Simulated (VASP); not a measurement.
Crystal: PrS.

```
Pr S
1.0
     0.00000    3.40340    3.40340
     3.40340    0.00000    3.40340
     3.40340    3.40340    0.00000
Pr S
2 2
Direct
  0.00000 0.00000 0.00000
  0.50000 0.50000 0.50000
  0.25000 0.25000 0.25000
  0.75000 0.75000 0.75000
```

The cell comes from a database or a generator and needn't be the stable form of this composition.

Base run:

| Quantity | Value |
| --- | --- |
| Program | VASP 6.6.1 |
| Functional | PBE |
| Potentials or basis | VASP PAW PBE potentials, release 64 (Pr, S) |
| Cutoff | 520 eV |
| k mesh | 5 × 5 × 5 |
| Occupations | fermi-dirac, width 0.05 eV |
| Spin | collinear spin, antiferromagnetic start |
| Starting moments | [2.0, -2.0, 0.0, 0.0] μB |

Its results: band gap on the k mesh none (metal or under the smearing width); pressure 9.0 GPa; net moment 0.00 μB per cell; site moments Pr +1.98, -1.98; S +0.00 μB.

Task: The run is repeated on the same cell with these changes: spin from collinear spin, antiferromagnetic start to collinear spin, ferromagnetic start; moments at the start from [2.0, -2.0, 0.0, 0.0] to [2.0, 2.0, 0.0, 0.0]. What comes out?

Result: Band gap on the k mesh none (metal or under the smearing width); pressure 9.1 GPa; net moment 5.60 μB per cell; site moments Pr +2.31; S -0.07 μB.

Caveats: the magnetic or orbital state may not be the lowest; spin-orbit coupling is left out, which moves the levels of the heavy elements; without U or exact exchange the f levels are misplaced, which can close gaps and shift moments and volumes.

Of two timed runs behind this (PBE single point; inputs of 4 atoms), the shorter took 2.6 min of wall time and the longer 4.7 min, on one MPI rank of AMD EPYC 7R13 (Zen 3). Launch command: `mpirun -np 1 vasp_std > vasp.out`. The hosts were shared with other jobs.
